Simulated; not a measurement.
The calculation used DFT PBE, scalar-relativistic, plane waves, PAW. All cells share a 420 eV cutoff and Γ-centred k meshes spaced at most about 0.3 Å⁻¹ (about 0.25 or finer for metals, 2π included). No spin polarisation.

Each guess is relaxed in cell and atoms at zero pressure, on a coarse mesh first where it starts far from rest and then on a converged one. The steps can't lower the symmetry of the start, but it can rise. Energies are static (0 K, no zero-point motion).

Two unrelaxed guesses for BeB3:

Guess 1.

Space group Pm-3m (No. 221). a = 2.980 Å, b = 2.980 Å, c = 2.980 Å, α = 90.00°, β = 90.00°, γ = 90.00°
```csv
atom,site,symmetry,x,y,z
Be,1a,m-3m,0.0000,0.0000,0.0000
B,3c,4/mm.m,0.0000,0.5000,0.5000
```

Guess 2.

Space group P4/mmm (No. 123). a = 3.401 Å, b = 3.401 Å, c = 2.939 Å, α = 90.00°, β = 90.00°, γ = 90.00°
| atom | site | symmetry | x | y | z |
| --- | --- | --- | --- | --- | --- |
| Be | 1a | 4/mmm | 0.0000 | 0.0000 | 0.0000 |
| B | 1c | 4/mmm | 0.5000 | 0.5000 | 0.0000 |
| B | 2e | mmm. | 0.0000 | 0.5000 | 0.5000 |

**Question.** Which guess leads to the lower structure, and by how much?

**Answer.** Both fall into one structure. Guess 1: Pm-3m at 6.6 Å³/atom → Pm-3m (Cu3Au (L1_2) type) at 6.2 Å³/atom; Guess 2: P4/mmm at 8.5 Å³/atom → Pm-3m (Cu3Au (L1_2) type) at 6.2 Å³/atom. Conventional cell: a = 2.920 Å. Around Be lie 12 B at 2.06 Å; B is surrounded by 4 Be at 2.06 Å and 8 B at 2.06 Å.

```cif
data_structure
_symmetry_space_group_name_H-M 'Pm-3m'
_symmetry_Int_Tables_number 221
_cell_length_a 2.9196
_cell_length_b 2.9196
_cell_length_c 2.9196
_cell_angle_alpha 90.000
_cell_angle_beta 90.000
_cell_angle_gamma 90.000
_cell_volume 24.89
loop_
_atom_site_label
_atom_site_type_symbol
_atom_site_symmetry_multiplicity
_atom_site_Wyckoff_symbol
_atom_site_fract_x
_atom_site_fract_y
_atom_site_fract_z
_atom_site_occupancy
Be1 Be 1 a 0.00000 0.00000 0.00000 1
B1 B 3 c 0.50000 0.50000 0.00000 1
```

Ends held by symmetry can be saddle points. This end isn't the lowest form computed: that has space group Pm (No. 6) and lies 0.66 eV/atom below it. Even the lowest of the cells shown lies +0.86 eV/atom against the elements. Some types were kept out of the candidates beforehand, so the set may lack a known form.
